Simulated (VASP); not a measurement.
Runs of VASP 6.6.1 on AgO. Symmetry: Pm-3m, No. 221, cubic system. The conventional cell has a = 2.859 Å, b = 2.859 Å, c = 2.859 Å, α = 90.00°, β = 90.00°, γ = 90.00°. Ag (site symmetry m-3m) has 8 O at 2.48 Å as nearest neighbours. O (site symmetry m-3m) has 8 Ag at 2.48 Å as nearest neighbours. The cell was built by a generator and needn't be a form met in nature.

```csv
task,level,cell,k mesh,cutoff (eV),mesh quality,gap on the mesh (eV),pressure (GPa),relaxed volume (Å³/atom)
single point,PBE+D4,"Pm-3m, 11.69 Å³/atom",6 × 6 × 6,520,coarse,none,-0.4,-
relaxation of cell and atoms,PBE,relaxed,6 × 6 × 6,600,not flagged,none,-0.1,12.05
single point,PBE,"Pm-3m, 12.05 Å³/atom","6 × 6 × 6, shifted",520,coarse,none,-0.4,-
single point,PBE,"Pm-3m, 12.09 Å³/atom",6 × 6 × 6,520,coarse,none,-0.4,-
relaxation of cell and atoms,PBE,relaxed,"6 × 6 × 6, shifted",600,not flagged,none,0.0,(a)
```

Alike in all rows: potentials or basis VASP PAW PBE potentials, release 64 (Ag, O); no spin polarisation; smearing fermi-dirac 0.1 eV.

**Question.** Estimate the missing entries.

**Answer.** (a) 12.01.

Caveats: some runs use coarse meshes; an odd number of electrons without spin polarisation forces a metal; a magnetic or distorted state may lie lower; the volume moved by over 15 % at a fixed basis, so the end points are rough (some runs); pairwise dispersion overbinds metals, which lowers pressure and volume (some runs).

A k mesh can miss the band edges, and the runs leave out spin-orbit coupling on Ag.

A gap of «none» marks a metal or a gap under the smearing width.

Wall time of the runs with 2 atoms in the input: PBE single point (2 runs), 4.4 to 6.3 s each; PBE+D4 single point, 6.2 s; PBE cell relaxation (2 runs), 14 to 15 s each. They ran on one MPI rank of Intel Xeon Platinum 8559C (Emerald Rapids). Launch command: `mpirun -np 1 vasp_std > vasp.out`. The times give a sense of scale, and aren't a controlled comparison. The hosts were shared, so the times are rough.
